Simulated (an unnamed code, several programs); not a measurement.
Cu2Te built on the antifluorite prototype, relaxed with PBE in the unnamed code (plane waves, PAW): it is cubic, Fm-3m (No. 225); conventional cell a = 6.176 Å, 19.63 Å³ an atom. Te has 8 Cu at 2.67 Å; Cu has 4 Te at 2.67 Å. The cell was then scaled with its shape and fractional coordinates held. Note: simulated data, non-magnetic, for a generated structure that need not be the stable one.

| V (Å³/atom) | E (meV/atom) |
| --- | --- |
| 18.452 | 17.57 |
| 19.630 | 0.00 |
| 20.218 | 3.62 |
| 20.807 | 13.70 |

Question: Pass a cubic E = c₀ + c₁u + c₂u² + c₃u³, with u = V − 19.777 Å³, through these points.

Answer: c₀ = 0.23, c₁ = +3.154, c₂ = 10.784, c₃ = -1.1135 (meV and Å³).

Question: Where is the minimum, and what bulk modulus follows?

Answer: dE/du = 0 at u = -0.143, so V₀ = 19.63 Å³. B = V₀ d²E/dV² = 19.63 × (2c₂ + 6c₃u) = 19.63 × 22.524 = 442 meV/Å³, and 1 meV/Å³ is 0.16022 GPa: 71 GPa. A third-order Birch-Murnaghan fit to all five points gives 19.63 Å³ and 70 GPa.

Question: Predict the energy and the pressure at the withheld volume, 19.041 Å³.

Answer: With u = -0.736: E ≈ 4.19 meV and P = −dE/dV ≈ +2.33 GPa. The run gives 4.13 meV and, from its stress, +2.31 GPa.

Cost: 5 of the runs behind this (PBE single point; inputs of 3 atoms) needed 0.74 to 0.95 s of wall time each (median 0.76 s), on 2 threads of Arm Neoverse V2. Launch command: `dft run input.yaml --threads 2 --pin off --max-ram 2764MiB --backend cpu --events-out ev --progress --plain --runs-dir out`. The hosts were shared, and the unnamed code was a development build.
